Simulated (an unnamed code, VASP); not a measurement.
# C20N in two plane-wave programs

Aim: how closely do two programs agree when they are given the same cell, functional and k mesh? The cell is taken from a series of runs on this material, whose earlier steps may have relaxed, scaled, displaced or heated it; both programs get it as it stands.

Program: the unnamed code. Level of theory: plane waves, with VASP 6.6.1 beside it; PBE0. Results are calculated unless marked as measured.

### Step 1. The starting structure

The cell holds 63 atoms: 60 C and 3 N. Cell: a = 7.108 Å, b = 7.108 Å, c = 7.108 Å, α = 90.0°, β = 90.0°, γ = 90.0°. It derives from C (C (Fd-3m)). Nearest the centre at fractional (0.500, 0.500, 0.500): N62 at 1.68 Å, N61 at 1.68 Å, C57 at 1.68 Å, N63 at 1.69 Å, C18 at 2.49 Å, C54 at 2.49 Å, C12 at 2.50 Å, C26 at 2.50 Å.

### Step 2. The unnamed code: single point, PBE0

The unnamed code runs on its default PAW (the set named soft_2) files.

With cell and atoms fixed, the geometry can't cause a difference; cores, projectors, grids and the points listed under the comparison can.

Contents of input.yaml:

```yaml
crystal:
  lattice:
    - [7.107606, 0.0, 0.0]
    - [0.0, 7.107606, 0.0]
    - [0.0, 0.0, 7.107606]
  atoms:
    - { symbol: C, position: [0.00045734697, -0.00100436385, -0.00031259635] }
    - { symbol: C, position: [0.00268699083, 0.24971825788, 0.25040577113] }
    - { symbol: C, position: [0.25117111659, 0.0012207904, 0.25040723391] }
    - { symbol: C, position: [0.25118402557, 0.24971213787, 0.00191386528] }
    - { symbol: C, position: [0.12612813689, 0.12466608031, 0.12535439877] }
    - { symbol: C, position: [0.12881045833, 0.37695054986, 0.37763863747] }
    - { symbol: C, position: [0.3784027684, 0.12734200439, 0.3776419225] }
    - { symbol: C, position: [0.37841270409, 0.37694488021, 0.12803895641] }
    - { symbol: C, position: [0.00097682145, -0.00049352084, 0.49990941769] }
    - { symbol: C, position: [-0.00074085321, 0.24898369235, 0.74930316762] }
    - { symbol: C, position: [0.25046319582, -0.00220154634, 0.74929641397] }
    - { symbol: C, position: [0.25253392807, 0.25107214297, 0.5056622453] }
    - { symbol: C, position: [0.12455602373, 0.12308696931, 0.62487019701] }
    - { symbol: C, position: [0.12430788445, 0.37407968764, 0.87617443617] }
    - { symbol: C, position: [0.37555536833, 0.12284609399, 0.87617017812] }
    - { symbol: "N", position: [0.36445746408, 0.36299290049, 0.63706425196] }
    - { symbol: C, position: [0.00097355531, 0.49921145987, 0.0002028898] }
    - { symbol: C, position: [-0.00074358817, 0.7485985035, 0.24968662103] }
    - { symbol: C, position: [0.25253816033, 0.50496704581, 0.25175838346] }
    - { symbol: C, position: [0.25044946551, 0.74860765861, -0.00151157029] }
    - { symbol: C, position: [0.12454939508, 0.62417385277, 0.12378220723] }
    - { symbol: C, position: [0.12430631431, 0.87547346824, 0.37477847384] }
    - { symbol: "N", position: [0.36446003716, 0.63637261336, 0.36368258664] }
    - { symbol: C, position: [0.37554268107, 0.87548160235, 0.12353677891] }
    - { symbol: C, position: [0.0004859407, 0.49924782464, 0.49994385806] }
    - { symbol: C, position: [0.00190395627, 0.74846455416, 0.7491503461] }
    - { symbol: C, position: [0.25182816541, 0.49397414171, 0.74895508424] }
    - { symbol: C, position: [0.25184164511, 0.7482664807, 0.49466735421] }
    - { symbol: C, position: [0.12829014361, 0.62156626719, 0.6222524965] }
    - { symbol: C, position: [0.12566429667, 0.87345087238, 0.87413655756] }
    - { symbol: C, position: [0.37672348457, 0.62225158766, 0.87290417063] }
    - { symbol: C, position: [0.37673614826, 0.87220924973, 0.62294855806] }
    - { symbol: C, position: [0.50067539883, -0.00049286172, 0.00020194025] }
    - { symbol: C, position: [0.50643004412, 0.25106810065, 0.25177133249] }
    - { symbol: C, position: [0.75007217086, -0.00220131822, 0.24968493867] }
    - { symbol: C, position: [0.75006306834, 0.24899268163, -0.00150992278] }
    - { symbol: C, position: [0.62563759032, 0.1230882138, 0.12378375768] }
    - { symbol: "N", position: [0.63784551543, 0.36298394408, 0.36367875625] }
    - { symbol: C, position: [0.87695233848, 0.12284380003, 0.3747757149] }
    - { symbol: C, position: [0.87693901452, 0.37408345904, 0.12353673206] }
    - { symbol: C, position: [0.50071412815, -0.00097955356, 0.49994196621] }
    - { symbol: C, position: [0.4954488868, 0.25037354169, 0.74895430347] }
    - { symbol: C, position: [0.74991813008, 0.00043301387, 0.7491527691] }
    - { symbol: C, position: [0.7497355299, 0.25036674701, 0.49467132648] }
    - { symbol: C, position: [0.62303469722, 0.12682467589, 0.62225570559] }
    - { symbol: C, position: [0.62372030099, 0.37527340224, 0.87290368776] }
    - { symbol: C, position: [0.87490293904, 0.12419354304, 0.87413986594] }
    - { symbol: C, position: [0.87368208139, 0.37526366857, 0.62295090632] }
    - { symbol: C, position: [0.5007102938, 0.49925085585, -0.00028802356] }
    - { symbol: C, position: [0.49544504128, 0.74826841111, 0.25105807338] }
    - { symbol: C, position: [0.74972147175, 0.49397529144, 0.25106282092] }
    - { symbol: C, position: [0.74992717395, 0.74845949452, 0.00112826568] }
    - { symbol: C, position: [0.62302617564, 0.62156812856, 0.12751499766] }
    - { symbol: C, position: [0.62371969274, 0.87221372231, 0.37595739326] }
    - { symbol: C, position: [0.87366826137, 0.62224840609, 0.37596030626] }
    - { symbol: C, position: [0.87491166543, 0.87344239461, 0.12489381932] }
    - { symbol: C, position: [0.50226790493, 0.74775132583, 0.74845405006] }
    - { symbol: C, position: [0.7492266811, 0.50080399206, 0.74844776178] }
    - { symbol: C, position: [0.74921957334, 0.74775840981, 0.50149424235] }
    - { symbol: C, position: [0.63732306059, 0.6358613656, 0.63655139988] }
    - { symbol: C, position: [0.62459310614, 0.87530000255, 0.87599901165] }
    - { symbol: C, position: [0.87677540571, 0.62313429996, 0.87599528731] }
    - { symbol: C, position: [0.87676547802, 0.8753047148, 0.62382532144] }
  host:
    repeats: [2, 2, 2]
    atoms:
      - { symbol: C, position: [0.0, 0.0, 0.0] }
      - { symbol: C, position: [0.0, 0.5, 0.5] }
      # ... 6 more atoms of the perfect host
basis:
  ecutwfc: 420
  xc_grid: 2
hamiltonian:
  xc: pbe0
kpoints:
  mp_grid: { grid: [1, 1, 1] }
magnetization:
  spin_polarized: true
  initial_magnetization: 1
  spin_locking: { lock_magnetization: hard }
scf:
  occupations: { method: fermi_dirac, width: 0.01 }
  max_iter: 60
  n_extra_bands: 16
  lower_state_search: "off"
output:
  forces: true
checkpoint:
  read: "../exc.ground.q0_M1.run"
  write: "../exc0_q0_M1.ground.l0.33.run"
  compress: false
  write_wavefunctions: false
  write_every: 100000
```

The run is started by

```sh
> dft run input.yaml --threads 4 --pin off --max-ram 11304MiB --backend cpu --events-out ev --progress --plain --runs-dir out
```

The program printed:

```text
Warning: the atoms were moved onto the symmetric positions of the space group found under crystal.symmetry.tolerance 1.0e-5 (fractional; no operation is sought that the atoms, as they stand in a round, miss by more than twice it, and no atom is moved by as much as it), and the run uses the moved positions. Before a round's move an operation carried an atom to 1.21e-4 Å from where it should land, the largest such dist [...]
[...]
Free energy (F): -16198.122320 eV
Frozen-core exchange: fock
Harris-Foulkes:  -16198.122320 eV  (|F-HF|=2.44e-10)
Internal energy: -16198.122320 eV  (E = F + TS)
E sigma→0 (E₀):  -16198.122320 eV
Fermi energy:    14.836851 (↑ 15.723731, ↓ 14.618487) eV
--- Per-component energies (eV) ---
  E_band       = 568.009467
  E_kinetic    = 5955.762238
  E_local      = -4280.378478  (includes V_loc(G=0)·N_el)
  E_nonlocal   = 1702.524627
  E_hartree    = 994.445405
  E_xc         = -2409.013248
  E_vxc        = -2991.176583  (∫ρ·V_xc dr)
  E_exx        = -697.481927  (= α·E_x^exact, valence–valence)
  E_paw        = -6339.888100  (= ΣΔE_a)
  E_vpaw       = -412.650395  (= ΣTr[D̂ρ^β])
  E_aug_tail   = 0.000796  (compensation charges beyond the density's cutoff)
  E_ewald      = -11122.997609
  E_core_change = -1.096026  (= ΣΔE_core)
  E_smearing   = -0.000000  (= −TS)
  E_closure    = -0.000000  (closes the sum)
  Σ components = -16198.122320   (vs F -16198.122320, Δ=1.82e-12)
--- Forces (eV/Å), atoms counted from 1 ---
  atom   1  C     -0.02181267    -0.02181267    -0.02181267
  atom   2  C     -0.01839754    -0.04072246    -0.04072246
  atom   3  C     -0.04072246    -0.01839754    -0.04072246
  atom   4  C     -0.04072246    -0.04072246    -0.01839754
  atom   5  C      0.04974377     0.04974377     0.04974377
  atom   6  C      0.03002792     0.01833300     0.01833300
  atom   7  C      0.01833300     0.03002792     0.01833300
  atom   8  C      0.01833300     0.01833300     0.03002792
  atom   9  C     -0.12260790    -0.12260790    -0.14946415
  atom  10  C     -0.04050956    -0.03410226     0.01379850
  atom  11  C     -0.03410226    -0.04050956     0.01379850
  atom  12  C     -0.08119088    -0.08119088    -0.02665711
  atom  13  C      0.05669038     0.05669038     0.01626839
  atom  14  C      0.07122125     0.12201830     0.02987076
  atom  15  C      0.12201830     0.07122125     0.02987076
  atom  16  N      0.22372026     0.22372026     0.01785246
  atom  17  C     -0.12260790    -0.14946415    -0.12260790
  atom  18  C     -0.04050956     0.01379850    -0.03410226
  atom  19  C     -0.08119088    -0.02665711    -0.08119088
  atom  20  C     -0.03410226     0.01379850    -0.04050956
  atom  21  C      0.05669038     0.01626839     0.05669038
  atom  22  C      0.07122125     0.02987076     0.12201830
  atom  23  N      0.22372026     0.01785246     0.22372026
  atom  24  C      0.12201830     0.02987076     0.07122125
[...]
atom  56  C      0.04191739     0.04191739     0.03479211
  atom  57  C     -0.46206357     0.00765261     0.00765261
  atom  58  C      0.00765261    -0.46206357     0.00765261
  atom  59  C      0.00765261     0.00765261    -0.46206357
  atom  60  C      0.22845585     0.22845585     0.22845585
  atom  61  C      0.18804926    -0.02626131    -0.02626131
  atom  62  C     -0.02626131     0.18804926    -0.02626131
  atom  63  C     -0.02626131    -0.02626131     0.18804926
  max |Σ_I F_I| component: 3.66e-5 eV/Å
--- Band table (eV) ---
  k-point 0 ↑: bands = ["-11.7997", "-10.0294", "-10.0294", "-9.5495", "-9.1023", "-9.1023", "-8.8844", "-7.8110", "-7.8110", "-7.2094", "-6.7636", "-6.7636", "-6.7102", "-6.6874", "-6.6874", "-6.6126", "-6.5662", "-6.5662", "-6.1877", "-5.5294", "-5.5181", "-5.5181", "-5.1544", "-2.7360", "-2.7360", "-2.6418", "-2.6011", "-2.6011", "-2.5448", "-2.1787", "-2.1787", "-1.9898", "-1.7600", "-1.6209", "-1.6209", "-1.4443 [...]
  k-point 0 ↓: bands = ["-11.7804", "-10.0124", "-10.0124", "-9.5166", "-9.0910", "-9.0910", "-8.8132", "-7.8007", "-7.8007", "-7.1448", "-6.7513", "-6.7513", "-6.7071", "-6.6765", "-6.6765", "-6.5989", "-6.5506", "-6.5506", "-6.0972", "-5.5113", "-5.5058", "-5.5058", "-5.0289", "-2.7209", "-2.7209", "-2.6285", "-2.5912", "-2.5912", "-2.5288", "-2.1668", "-2.1668", "-1.9082", "-1.7409", "-1.6020", "-1.6020", "-1.4433 [...]
  guard bands above this table: 15 of the run's 144 bands. The solve was not asked for them (output.publish_guard_bands: true or output.eigenvalues: true publishes all)
```

It took 86 s on 4 threads of Arm Neoverse N1, shared host; peak memory 1 GiB.

### Step 3. VASP: single point, PBE0

The same cell, functional, mesh and smearing now go to VASP, with its own data sets.

Lines of VASP's logs that name or quote its potential files are left out.

The run reads the wave functions of an earlier VASP run, which isn't shown here.

Contents of INCAR:

```
SYSTEM = C20N
PREC = Accurate
ENCUT = 520
EDIFF = 1E-06
NELM = 100
ISMEAR = -1
SIGMA = 0.01
LREAL = Auto
ALGO = Normal
LHFCALC = .TRUE.
AEXX = 0.25
GGA = PE
LASPH = .TRUE.
NBANDS = 171
ISPIN = 2
MAGMOM = 0 0 0 0 0 0 0 0 0 -0 -0 0 0 0 0 0 -0 0 -0 0 0 0 -0 -0 -0 -0 0 0 0.01 0.01 0 0 -0 -0 0 0 0 -0 -0 -0 -0 0 0.01 0 0.01 -0 -0 -0 -0 0 0.01 0.01 0 -0.01 -0.01 -0.01 0.34 0.03 0.03 0.03 0.02 0.02 0.02
PRECFOCK = Fast
LORBIT = 11
LWAVE = .FALSE.
LCHARG = .FALSE.
ISIF = 2
NUPDOWN = 1
```

Contents of POSCAR:

```
C20N
1.0
    7.1076060000      0.0000000000      0.0000000000
    0.0000000000      7.1076060000      0.0000000000
    0.0000000000      0.0000000000      7.1076060000
C N
60 3
Direct
    0.0004573470      0.9989956361      0.9996874036
    0.0026869908      0.2497182579      0.2504057711
    0.2511711166      0.0012207904      0.2504072339
    0.2511840256      0.2497121379      0.0019138653
    0.1261281369      0.1246660803      0.1253543988
    0.1288104583      0.3769505499      0.3776386375
    0.3784027684      0.1273420044      0.3776419225
    0.3784127041      0.3769448802      0.1280389564
    0.0009768215      0.9995064792      0.4999094177
    0.9992591468      0.2489836923      0.7493031676
    0.2504631958      0.9977984537      0.7492964140
    0.2525339281      0.2510721430      0.5056622453
    0.1245560237      0.1230869693      0.6248701970
    0.1243078845      0.3740796876      0.8761744362
    0.3755553683      0.1228460940      0.8761701781
    0.0009735553      0.4992114599      0.0002028898
    0.9992564118      0.7485985035      0.2496866210
    0.2525381603      0.5049670458      0.2517583835
    0.2504494655      0.7486076586      0.9984884297
    0.1245493951      0.6241738528      0.1237822072
    0.1243063143      0.8754734682      0.3747784738
    0.3755426811      0.8754816024      0.1235367789
    0.0004859407      0.4992478246      0.4999438581
    0.0019039563      0.7484645542      0.7491503461
    0.2518281654      0.4939741417      0.7489550842
    0.2518416451      0.7482664807      0.4946673542
    0.1282901436      0.6215662672      0.6222524965
    0.1256642967      0.8734508724      0.8741365576
    0.3767234846      0.6222515877      0.8729041706
    0.3767361483      0.8722092497      0.6229485581
    0.5006753988      0.9995071383      0.0002019403
    0.5064300441      0.2510681007      0.2517713325
    0.7500721709      0.9977986818      0.2496849387
    0.7500630683      0.2489926816      0.9984900772
    0.6256375903      0.1230882138      0.1237837577
    0.8769523385      0.1228438000      0.3747757149
    0.8769390145      0.3740834590      0.1235367321
    0.5007141282      0.9990204464      0.4999419662
    0.4954488868      0.2503735417      0.7489543035
    0.7499181301      0.0004330139      0.7491527691
    0.7497355299      0.2503667470      0.4946713265
    0.6230346972      0.1268246759      0.6222557056
    0.6237203010      0.3752734022      0.8729036878
    0.8749029390      0.1241935430      0.8741398659
    0.8736820814      0.3752636686      0.6229509063
    0.5007102938      0.4992508558      0.9997119764
    0.4954450413      0.7482684111      0.2510580734
    0.7497214718      0.4939752914      0.2510628209
    0.7499271740      0.7484594945      0.0011282657
    0.6230261756      0.6215681286      0.1275149977
    0.6237196927      0.8722137223      0.3759573933
    0.8736682614      0.6222484061      0.3759603063
    0.8749116654      0.8734423946      0.1248938193
    0.5022679049      0.7477513258      0.7484540501
    0.7492266811      0.5008039921      0.7484477618
    0.7492195733      0.7477584098      0.5014942423
    0.6373230606      0.6358613656      0.6365513999
    0.6245931061      0.8753000026      0.8759990117
    0.8767754057      0.6231343000      0.8759952873
    0.8767654780      0.8753047148      0.6238253214
    0.3644574641      0.3629929005      0.6370642520
    0.3644600372      0.6363726134      0.3636825866
    0.6378455154      0.3629839441      0.3636787562
```

Contents of KPOINTS:

```
Automatic mesh
0
Gamma
1 1 1
0 0 0
```

Potentials, in the order of the species: C and N (PBE family, release 64).

The run is started by

```sh
> export OMP_NUM_THREADS=3
> mpirun -np 1 vasp_gam
```

The program printed:

```text
[banner, memory and clock lines left out]
running    1 mpi-ranks, on    1 nodes
[...]
Offloading initialized ...    1 GPUs detected
[...]
LDA part: xc-table for (Slater+PW92), standard interpolation
 found WAVECAR, reading the header
 POSCAR, INCAR and KPOINTS ok, starting setup
[...]
reading WAVECAR
 the WAVECAR file was read successfully
 initial charge from wavefunction
 entering main loop
       N       E                     dE             d eps       ncg     rms          rms(c)
DAV:   1    -0.689970639155E+03   -0.68997E+03   -0.83477E+00   720   0.787E+00    0.407E+00
DAV:   2    -0.690016512859E+03   -0.45874E-01   -0.19717E-01   776   0.111E+00    0.251E+00
DAV:   3    -0.689999209520E+03    0.17303E-01   -0.22055E-02   832   0.394E-01    0.137E+00
DAV:   4    -0.689994440883E+03    0.47686E-02   -0.75842E-03   800   0.225E-01    0.725E-01
[...]
DAV:   9    -0.689992517898E+03    0.10343E-04   -0.58736E-06   792   0.762E-03    0.354E-02
DAV:  10    -0.689992515390E+03    0.25086E-05   -0.18860E-06   509   0.424E-03    0.197E-02
DAV:  11    -0.689992515006E+03    0.38390E-06   -0.57136E-07   432   0.255E-03
   1 F= -.68999252E+03 E0= -.68999252E+03  d E =-.815802E-12  mag=     1.0000
```

From OUTCAR (step 3):

```text
  FREE ENERGIE OF THE ION-ELECTRON SYSTEM (eV)
  ---------------------------------------------------
  free  energy   TOTEN  =      -689.9925150060 eV

  energy  without entropy=     -689.9925150060  energy(sigma->0) =     -689.99251501

 magnetization (x)
# of ion       s       p       d       tot
------------------------------------------
    1       -0.000   0.000   0.000   0.000
    2        0.000   0.000   0.000   0.000
    3        0.000   0.000   0.000   0.000
    4        0.000   0.000   0.000   0.000
    5        0.000   0.001   0.000   0.001
    6        0.000   0.001   0.000   0.001
    7        0.000   0.001   0.000   0.001
    8        0.000   0.001   0.000   0.001
    9        0.000   0.005   0.000   0.005
   10       -0.000  -0.001   0.000  -0.001
   11       -0.000  -0.001   0.000  -0.001
   12       -0.000   0.002   0.000   0.002
   13        0.000   0.005   0.000   0.005
[...]
--------------------------------------------------
tot          0.066   0.577   0.000   0.643

[... 1 further part left out ...]
```

The run ends at a pressure of -2.24 GPa, with forces up to 0.47 eV/Å.

### Step 4. Comparison

Known differences besides the potentials themselves: exact exchange at q = 0 is treated differently, which shows on coarse meshes; VASP keeps PBE cores, the unnamed code makes them for the functional; the cutoff is 420 eV in the unnamed code and 520 eV in VASP (PREC = Accurate, projectors in real space); VASP takes a coarser grid for exact exchange (PRECFOCK = Fast); site moments are counted in spheres of each program's own size. Total energies have different zeros and are not compared.

Both answers:

```
                             quantity  unnamed  VASP  difference
total moment, fixed by the input (μB)    1.00  1.00        0.00
                   moment on C57 (μB)    0.34  0.45       -0.11
```

Forces on 9 of the 63 atoms, those with the largest forces and the largest differences (eV/Å; atoms numbered as in POSCAR):

```
atom         unnamed x, y, z            VASP x, y, z
 C12  -0.081, -0.081, -0.027  -0.084, -0.082, -0.052
 C18  -0.081, -0.027, -0.081  -0.080, -0.052, -0.076
 C54    -0.462, 0.008, 0.008    -0.467, 0.001, 0.002
 C55    0.008, -0.462, 0.008    0.000, -0.475, 0.003
 C56    0.008, 0.008, -0.462   0.002, -0.001, -0.471
 C57     0.228, 0.228, 0.228     0.210, 0.208, 0.209
 N61     0.224, 0.224, 0.018     0.229, 0.227, 0.015
 N62     0.224, 0.018, 0.224     0.230, 0.014, 0.228
 N63     0.018, 0.224, 0.224     0.014, 0.228, 0.231
```

The forces differ by 7.6 meV/Å r.m.s., which is 7.5 % of the r.m.s. force of 0.101 eV/Å (both taken over all components).

### Step 5. Outcome

| Property | Result |
| --- | --- |
| r.m.s. force difference (single point, PBE0) | 7.6 meV/Å |

In words: The r.m.s. force difference is 7.6 meV/Å (single point, PBE0), within the 12 meV/Å picked in this series as the mark of a large difference. How closely two codes agree says nothing of how well the functional describes the real material.

[Lines on the potential files, build, host, timing and source positions are cut from VASP's logs without a mark.]

[Logs are printed without paths, hosts, clocks, repeated set-up lines and the standing remarks that a program may print on its own settings, such as how far it seeks lower states.]

[Hosts, paths, dates, database ids (printed as entryN), source tags and the programs' standing remarks are cut or masked in the printed files.]

[VASP runs that did not converge can be left out without a line of their own.]
